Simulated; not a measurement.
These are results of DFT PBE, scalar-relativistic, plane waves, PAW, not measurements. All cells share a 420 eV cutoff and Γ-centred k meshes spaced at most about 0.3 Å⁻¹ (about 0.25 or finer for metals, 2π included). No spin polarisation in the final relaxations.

All energies are static (0 K, no zero-point motion). All come from trial cells, and lower structures may exist.

Task: These unrelaxed guesses for TePtS3 are each relaxed within their symmetry. Order them by the energy at which they end, lowest first.
A.

```
Te Pt S
1.0
     4.60923    0.00000    0.00000
     0.00000    4.60923    0.00000
     0.00000    0.00000    5.09199
Te Pt S
1 1 3
Direct
  0.50000 0.50000 0.58251
  0.00000 0.00000 0.12359
  0.00000 0.50000 0.49416
  0.50000 0.00000 0.49416
  0.50000 0.50000 0.99578
```

B.

```
Te Pt S
1.0
     4.62208    0.00000    0.00000
     0.00000    4.62208    0.00000
     0.00000    0.00000    6.60184
Te Pt S
1 1 3
Direct
  0.50000 0.50000 0.00000
  0.00000 0.00000 0.00000
  0.00000 0.50000 0.00000
  0.50000 0.00000 0.00000
  0.00000 0.00000 0.50000
```

C.

```
Te Pt S
1.0
     4.67523    0.00000    0.00000
     0.00000    4.67523    0.00000
     0.00000    0.00000    4.67523
Te Pt S
1 1 3
Direct
  0.50000 0.50000 0.50000
  0.00000 0.00000 0.00000
  0.50000 0.00000 0.00000
  0.00000 0.50000 0.00000
  0.00000 0.00000 0.50000
```

D.

```
Te Pt S
1.0
     3.40080   -3.44698    0.00000
     3.40080    3.44698    0.00000
     0.00000    0.00000    4.56299
Te Pt S
1 1 3
Direct
  0.50000 0.50000 0.00000
  0.00000 0.00000 0.50000
  0.50000 0.00000 0.00000
  0.00000 0.50000 0.00000
  0.50000 0.50000 0.50000
```

Result: A (ends in P4mm, 0 meV/atom), B (ends in P4/mmm, 102 meV/atom), C (ends in Pm-3m, cubic perovskite type, 225 meV/atom), D (ends in Cmmm, 278 meV/atom). Even the lowest end lies +0.23 eV/atom against the elements.

No dispersion correction is applied, so the spacing and binding between layers, chains or molecules are poorly described (P4mm), and this can change margins and order among such cells. Spin–orbit coupling, which can matter for Pt and Te, is left out. A magnetic state wasn't ruled out in cells without spin, among them P4mm. Cells relaxed within their symmetry can be saddle points. Some candidate types were left out of the draw beforehand, so a known form may be missing.

Run times: 4 of the runs behind this (PBE cell relaxation; inputs of 5 atoms) took 23 s to 5.7 min of wall time each, on one thread of Arm Neoverse V2. Launch command: `dft run input.yaml --threads 1 --pin off --max-ram 2560MiB --backend cpu --events-out ev --progress --plain --runs-dir out`. The hosts were shared, and the program was a development build.
